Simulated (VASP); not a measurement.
**ZnSe in VASP: a PBE single point**

Aim: gap, levels, forces and stress of ZnSe (wurtzite), strained and with displaced atoms at fixed geometry. Runs: PBE.

Code: VASP 6.6.1. PAW datasets, plane waves. Computed at 0 K without zero-point motion; spin polarisation is off.

### 1 The cell

It is triclinic, P1 (No. 1); a = 3.856 Å, b = 3.932 Å, c = 6.571 Å, α = 88.6°, β = 89.8°, γ = 61.9° in the conventional setting, 21.96 Å³ an atom. Near Zn stand 4 Se at 2.37–2.49 Å; near Zn stand 4 Se at 2.33–2.56 Å; near Se stand 4 Zn at 2.33–2.56 Å; near Se stand 4 Zn at 2.37–2.45 Å.

Structure file:

```
CELL_PARAMETERS angstrom
3.93060 -0.08560 0.04790
-2.03940 3.44620 -0.04020
0.07870 -0.03080 6.57060
ATOMIC_POSITIONS crystal
Zn 0.33290 0.66120 0.99580
Zn 0.67760 0.33380 0.49670
Se 0.33540 0.68680 0.37420
Se 0.67310 0.33520 0.86810
```

### 2 PBE

Contents of INCAR:

```
ENCUT = 520.000000
SIGMA = 0.020000
EDIFF = 1.00e-07
GGA = PE
PREC = Accurate
IBRION = -1
ISIF = 2
ISMEAR = -1
NBANDS = 26
NELM = 120
NSW = 0
LASPH = .TRUE.
LCHARG = .FALSE.
LWAVE = .FALSE.
LREAL = .FALSE.
```

Contents of KPOINTS:

```
KPOINTS created by Atomic Simulation Environment
0
Gamma
6 6 4
0 0 0
```

Contents of POSCAR:

```
Zn Se
 1.0000000000000000
     3.9306000000000001   -0.0856000000000000    0.0479000000000000
    -2.0394000000000001    3.4462000000000002   -0.0402000000000000
     0.0787000000000000   -0.0308000000000000    6.5705999999999998
 Zn  Se
   2   2
Cartesian
  0.0384149199999997  2.2194605600000004  6.5323691500000001
  2.0217131299999997  1.0770406399999999  3.2826552999999996
 -0.0528871400000000  2.3266145600000003  2.4471748199999999
  2.0303994500000000  1.0708114000000000  5.7227043100000001
```

Potentials: the recommended PBE PAW datasets, 36 valence electrons in the neutral cell.

Command:

```
mpirun -np 1 vasp_std
```

Printed to the terminal (iteration lines stand in OSZICAR):

```text
POSCAR found type information on POSCAR ZnSe
 POSCAR found :  2 types and       4 ions
 LDA part: xc-table for (Slater+PW92), standard interpolation
 POSCAR, INCAR and KPOINTS ok, starting setup
 FFT: planning ... GRIDC
 FFT: planning ... GRID_SOFT
 FFT: planning ... GRID
 WAVECAR not read
 entering main loop
```

OSZICAR:

```text
N       E                     dE             d eps       ncg     rms          rms(c)
DAV:   1     0.236349508710E+03    0.23635E+03   -0.16806E+04  3952   0.160E+03
DAV:   2     0.100187167783E+02   -0.22633E+03   -0.21685E+03  4032   0.339E+02
DAV:   3    -0.119828725969E+02   -0.22002E+02   -0.21813E+02  4782   0.106E+02
DAV:   4    -0.124199922828E+02   -0.43712E+00   -0.43635E+00  4472   0.149E+01
DAV:   5    -0.124227005333E+02   -0.27083E-02   -0.27078E-02  4740   0.116E+00    0.735E+00
DAV:   6    -0.118505292305E+02    0.57217E+00   -0.12603E+00  5374   0.305E+01    0.553E+00
DAV:   7    -0.118251310890E+02    0.25398E-01   -0.72172E-01  4238   0.525E+00    0.204E+00
DAV:   8    -0.118252979425E+02   -0.16685E-03   -0.13301E-02  4304   0.103E+00    0.589E-01
DAV:   9    -0.118252742101E+02    0.23732E-04   -0.44974E-03  5264   0.857E-01    0.106E-01
DAV:  10    -0.118253785092E+02   -0.10430E-03   -0.49149E-04  4438   0.360E-01    0.514E-02
DAV:  11    -0.118254943968E+02   -0.11589E-03   -0.17727E-04  4090   0.137E-01    0.134E-02
DAV:  12    -0.118255012716E+02   -0.68748E-05   -0.14039E-05  4832   0.801E-02    0.487E-03
DAV:  13    -0.118255043126E+02   -0.30410E-05   -0.60269E-06  4114   0.226E-02    0.314E-03
DAV:  14    -0.118255042723E+02    0.40284E-07   -0.17394E-06  4366   0.239E-02    0.117E-03
DAV:  15    -0.118255043533E+02   -0.80956E-07   -0.22893E-07  3910   0.537E-03
   1 F= -.11825504E+02 E0= -.11825504E+02  d E =-.262990E-10
```

From OUTCAR:

```text
k-points           NKPTS =     76   k-points in BZ     NKDIM =     76   number of bands    NBANDS=     26

   NELECT =      36.0000    total number of electrons

   dimension x,y,z NGX =    30 NGY =   30 NGZ =   50
   dimension x,y,z NGXF=    60 NGYF=   60 NGZF=  100

  energy-cutoff  :      520.00
  volume of cell :       87.84
      direct lattice vectors                 reciprocal lattice vectors
     3.930600000 -0.085600000  0.047900000     0.257764395  0.152512719 -0.002372487
    -2.039400000  3.446200000 -0.040200000     0.006386153  0.293969079  0.001301503
     0.078700000 -0.030800000  6.570600000    -0.001840044  0.000686725  0.152218361

 k-points in reciprocal lattice and weights: KPOINTS created by Atomic Simulation Env
   0.00000000  0.00000000  0.00000000       0.007
   0.16666667 -0.00000000  0.00000000       0.014
   0.33333333 -0.00000000  0.00000000       0.014
   0.50000000 -0.00000000  0.00000000       0.007
  -0.00000000  0.16666667 -0.00000000       0.014
   0.16666667  0.16666667  0.00000000       0.014
   0.33333333  0.16666667  0.00000000       0.014
   0.50000000  0.16666667  0.00000000       0.014
[... 68 more k-points ...]

 E-fermi :   2.4226

 k-point     1 :       0.0000    0.0000    0.0000
  band No.  band energies     occupation
      1     -11.5927      2.00000
      2     -10.7797      2.00000
      3      -4.8361      2.00000
      4      -4.7884      2.00000
      5      -4.7423      2.00000
      6      -4.6839      2.00000
      7      -4.6813      2.00000
      8      -4.4139      2.00000
      9      -4.4096      2.00000
     10      -4.3344      2.00000
     11      -4.3339      2.00000
     12      -4.2147      2.00000
     13      -3.5188      2.00000
     14       1.0337      2.00000
     15       1.1013      2.00000
     16       1.8244      2.00000
     17       1.9072      2.00000
     18       2.0390      2.00000
     19       3.4170      0.00000
     20       4.4831      0.00000
     21       7.4725      0.00000
     22       7.6994      0.00000
     23       7.9769      0.00000
     24       8.8132      0.00000
     25       9.5616      0.00000
     26      11.0494      0.00000

 k-point     2 :       0.1667   -0.0000    0.0000
  band No.  band energies     occupation
      1     -11.4098      2.00000
      2     -10.6714      2.00000
      3      -4.8312      2.00000
      4      -4.7472      2.00000
      5      -4.7119      2.00000
      6      -4.6762      2.00000
      7      -4.6359      2.00000
      8      -4.4372      2.00000
      9      -4.4147      2.00000
     10      -4.3759      2.00000
     11      -4.3299      2.00000
     12      -4.1702      2.00000
     13      -3.2748      2.00000
     14      -0.2770      2.00000
     15       0.3608      2.00000
     16       0.6219      2.00000
     17       1.5821      2.00000
     18       1.6423      2.00000
     19       4.6838      0.00000
     20       5.4518      0.00000
     21       7.4529      0.00000
     22       7.8239      0.00000
     23       8.1852      0.00000
     24       9.2662      0.00000
     25       9.7850      0.00000
     26       9.9846      0.00000

 k-point     3 :       0.3333   -0.0000    0.0000
  band No.  band energies     occupation
      1     -10.9704      2.00000
      2     -10.4719      2.00000
      3      -4.7844      2.00000
      4      -4.6801      2.00000
      5      -4.6606      2.00000
      6      -4.5984      2.00000
      7      -4.5400      2.00000
      8      -4.4624      2.00000
      9      -4.4082      2.00000
     10      -4.3823      2.00000
     11      -4.3178      2.00000
     12      -4.0916      2.00000
     13      -2.9605      2.00000
     14      -1.8023      2.00000
     15      -1.3293      2.00000
     16      -0.1504      2.00000
     17       0.8004      2.00000
     18       1.0937      2.00000
     19       5.1193      0.00000
     20       5.4024      0.00000
     21       7.1488      0.00000
     22       8.0217      0.00000
     23       8.4297      0.00000
     24      10.0768      0.00000
     25      10.2930      0.00000
     26      11.3645      0.00000

[... the tables of k-points 4 to 76 left out ...]

  Total        3.3081682      3.9746468      1.9528752      1.8346470      0.5133498     -0.5914100
  in kB       60.3391708     72.4953744     35.6193707     33.4629533      9.3632176    -10.7869929
  external PRESSURE =      56.1513053 kB  Pullay stress =       0.0000000 kB

 POSITION                                       TOTAL-FORCE (eV/Angst)
 -----------------------------------------------------------------------------------
      0.03841      2.21946      6.53237         0.234590      0.223711      0.259264
      2.02171      1.07704      3.28266        -0.744602      0.412077      0.251678
     -0.05289      2.32661      2.44717         0.841662     -0.458658     -0.566500
      2.03040      1.07081      5.72270        -0.331650     -0.177130      0.055557
 -----------------------------------------------------------------------------------
    total drift:                                0.000643     -0.000523     -0.000040

  FREE ENERGIE OF THE ION-ELECTRON SYSTEM (eV)
  ---------------------------------------------------
  free  energy   TOTEN  =       -11.8255043533 eV

  energy  without entropy=      -11.8255043532  energy(sigma->0) =      -11.82550435
```

It took 2.9 min on 1 MPI rank of Intel Xeon Platinum 8488C, shared host; peak memory 0.3 GiB.

Gap with PBE: 1.38 eV, direct (Γ) among the points of the k mesh. The pressure is 5.62 GPa, and the largest force is 1.113 eV/Å, on atom 3 (Se).

### 3 Summary

| level | gap (eV) | pressure (GPa) | largest force (eV/Å) |
| --- | --- | --- | --- |
| PBE | 1.38* | 5.62 | 1.113 |

A star marks a gap among the mesh's points alone.

Forces up to 1.11 eV/Å (PBE) show atoms off their equilibrium places at that level.
